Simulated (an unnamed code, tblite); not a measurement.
## A script for Zn3HgS4 (GFN2-xTB)

These are simulated results from tblite 0.8.0, not measurements. The cell was built from a prototype and was relaxed with r2SCAN in plane waves (unnamed code). It may be hypothetical. All runs are without spin polarisation.

It is tetragonal, I-42m (No. 121); a = 5.525 Å, c = 11.001 Å in the conventional setting, 20.99 Å³ an atom. Zn is surrounded by 4 S at 2.35 Å; S is surrounded by 3 Zn at 2.33–2.35 Å and 1 Hg at 2.54 Å; Zn is surrounded by 4 S at 2.33 Å; Hg is surrounded by 4 S at 2.54 Å.

tblite solves periodic systems at the zone centre alone, so the script builds a cluster of 2×2×1 conventional cells (64 atoms), which folds in a coarse mesh of k points.

Input script:

```python
import json
from ase import Atoms
from ase.build import make_supercell
from ase.units import Bohr, GPa, Hartree
from tblite.interface import Calculator

atoms = Atoms(['Zn', 'S', 'Zn', 'S', 'Zn', 'S', 'Hg', 'S'],
              cell=[[-2.76246, 2.76246, 5.50025238], [2.76246, -2.76246, 5.50025238], [2.76246, 2.76246, -5.50025238]],
              scaled_positions=[[0.75, 0.25, 0.5], [0.134648626, 0.600562159, 0.0], [0.5, 0.5, 0.0], [0.865351374, 0.865351374, 0.465913533], [0.25, 0.75, 0.5], [0.600562159, 0.134648626, 0.0], [0.0, 0.0, 0.0], [0.399437841, 0.399437841, 0.534086467]],
              pbc=True)
cluster = make_supercell(atoms, [[0, 2, 2], [2, 0, 2], [1, 1, 0]])
calc = Calculator('GFN2-xTB', cluster.numbers, cluster.positions / Bohr, lattice=cluster.cell[:] / Bohr, periodic=cluster.pbc)
calc.set('temperature', 0.02 / Hartree)
calc.set('max-iter', 150)
res = calc.singlepoint()
levels = res.get('orbital-energies') * Hartree
nv = round(res.get('orbital-occupations').sum() / 2)
cells = len(cluster) // len(atoms)
out = {'energy_per_cell': res.get('energy') * Hartree / cells, 'homo': levels[nv - 1], 'lumo': levels[nv],
       'stress': (-res.get('virial') * Hartree / cluster.get_volume() / GPa).tolist(), 'charges': res.get('charges')[:len(atoms)].tolist(), 'electrons': 2 * nv / cells}
json.dump(out, open('results.json', 'w'))
for key, value in out.items():
    print(key, value)
```

Command: `python run.py`.

The log:

```
------------------------------------------------------------
  cycle        total energy    energy error   density error
------------------------------------------------------------
      1     -110.9782109156  -1.1126167E+02   4.1983210E-01
      2     -120.1574417657  -9.1792309E+00   3.3409740E-01
      3     -125.8966805597  -5.7392388E+00   1.1743236E-01
      4     -125.7476405443   1.4904002E-01   9.7242738E-02
      5     -126.6120719449  -8.6443140E-01   1.9883890E-02
      6     -126.6074930122   4.5789327E-03   1.6632491E-02
      7     -126.6126517704  -5.1587582E-03   1.1452734E-02
      8     -126.6212256480  -8.5738777E-03   6.4925387E-03
      9     -126.6227441633  -1.5185152E-03   5.1513408E-03
     10     -126.6246856109  -1.9414477E-03   1.0057645E-03
     11     -126.6246557343   2.9876630E-05   1.0330596E-03
     12     -126.6247543170  -9.8582733E-05   9.8996941E-05
     13     -126.6247546715  -3.5444053E-07   5.0224204E-05
     14     -126.6247547560  -8.4529091E-08   2.6241983E-05
     15     -126.6247547696  -1.3585208E-08   1.5892256E-05
------------------------------------------------------------

energy_per_cell -430.7043852844597
homo -9.346387172219739
lumo -8.88714205691341
stress [[3.996047747036877, 7.652112951366616e-07, 1.6369748339481105e-06], [7.652112951871624e-07, 3.996047747036935, 1.636974835342189e-06], [1.6369748338622417e-06, 1.6369748353464124e-06, 4.106602827118394]]
charges [0.19475412383739543, -0.25668875928411644, 0.19963379825176708, -0.25669007125470483, 0.19475412383742896, -0.2566887592841506, 0.43755439052401324, -0.25668815343215384]
electrons 32.0
```

The cycle table is in hartree for the whole cluster, and the lines after it are in eV (the energy for one cell). The printed stress is in GPa and positive in compression, and the pressure is its mean diagonal.

GFN2-xTB gives a gap of 0.46 eV. On the same cell, plane-wave PBE (unnamed code, 6×6×6 k points and the special points) gives a gap of 1.28 eV and r2SCAN a gap of 1.72 eV; on shared hosts these took about 25 and 59 core-seconds on the 8-atom cell. Spin-orbit coupling, left out in all these runs, can cut or reorder the gap by tenths of an eV, up to about 1 eV with Pb or Bi. xTB was fitted to molecules, so gaps, charges and pressures of solids can be far off, and the gap also depends on the size of the cluster.

The same script was run on cells scaled at fixed shape and fractional coordinates:

```
volume (Å³/atom)  energy (meV/atom)  pressure (GPa, positive in compression)  gap (eV)
           18.47              126.2                                    13.19      1.80
           19.73               45.6                                     7.81      1.04
           20.99                0.0                                     4.03      0.46
           22.25              -20.4                                     1.53      0.07
           23.51              -27.6                                     0.10      0.00
```

The minimum lies beyond the largest of these volumes.

xTB was fitted mostly to molecules, and a small cluster samples few k points, so gaps, pressures and kinks along a curve can be far from a solid's.

Spin-orbit coupling is left out; in compounds of Pb, Bi, Tl or Hg it can lower a gap by up to about 1 eV, split its edges or invert the bands.
